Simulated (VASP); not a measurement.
Wanted: the native input for a VASP 6.6.1 run.

```
Task                   : single point
Functional             : PBEsol
Potentials or basis    : VASP PAW PBE potentials, release 64 (Pt, Te)
Cutoff                 : 520 eV
k mesh                 : 5 × 5 × 5
Occupations            : gaussian, width 0.05 eV
Spin                   : collinear spin, ferromagnetic start
Starting moments       : [0.5, 0.0, 0.0] μB
Hubbard terms          : Pt d U = 5 eV
Further INCAR settings : ALGO = Fast; EDIFF = 1e-07; NBANDS = 22
```

The structure of Te2Pt lies in POSCAR:

```
Te2Pt
1.0
    0.0000000000      3.3494736800      3.3494736800
    3.3494736800      0.0000000000      3.3494736800
    3.3494736800      3.3494736800      0.0000000000
Pt Te
1 2
Direct
    0.0000000000      0.0000000000      0.0000000000
    0.2500000000      0.2500000000      0.2500000000
    0.7500000000      0.7500000000      0.7500000000
```

Measurements of this composition are mostly on another form, of space group No. 164.

One way to write it, as run:

INCAR

```
ALGO = Fast
EDIFF = 1E-7
ENCUT = 520
GGA = PS
ISIF = 2
ISMEAR = 0
ISPIN = 2
LASPH = T
LCHARG = T
LDAU = T
LDAUJ = 0 0
LDAUL = 2 -1
LDAUPRINT = 1
LDAUTYPE = 2
LDAUU = 5 0
LELF = T
LMAXMIX = 4
LORBIT = 11
LREAL = F
LVHAR = T
LWAVE = F
MAGMOM = 0.5 0 0
NBANDS = 22
NELM = 100
PREC = Accurate
SIGMA = 0.05
```

KPOINTS

```
k-points
0
Gamma
  5 5 5
```

Potentials or basis: VASP PAW PBE potentials, release 64 (Pt, Te).

The run is started by

```console
$ cat potpaw_PBE.64/Pt/POTCAR potpaw_PBE.64/Te/POTCAR > POTCAR
$ mpirun -np 1 vasp_std > vasp.out
```

Results of the run:

The pressure is -3.0 GPa and the band gap on the k mesh is none (metal or under the smearing width). The net moment is 0.44 μB per cell. The site moments are Pt +0.17; Te +0.08 μB and the valence electrons inside the program's atomic spheres are Pt 9.58; Te 3.24.

Caveat: the PAW data sets were made with another functional, which shifts forces and pressure a little; the U is typed as a test and isn't derived for this compound.

Wall time 51 s on 1 thread of Intel(R) Xeon(R) Platinum 8488C (Sapphire Rapids), on a shared host, peak memory 0.24 GiB.
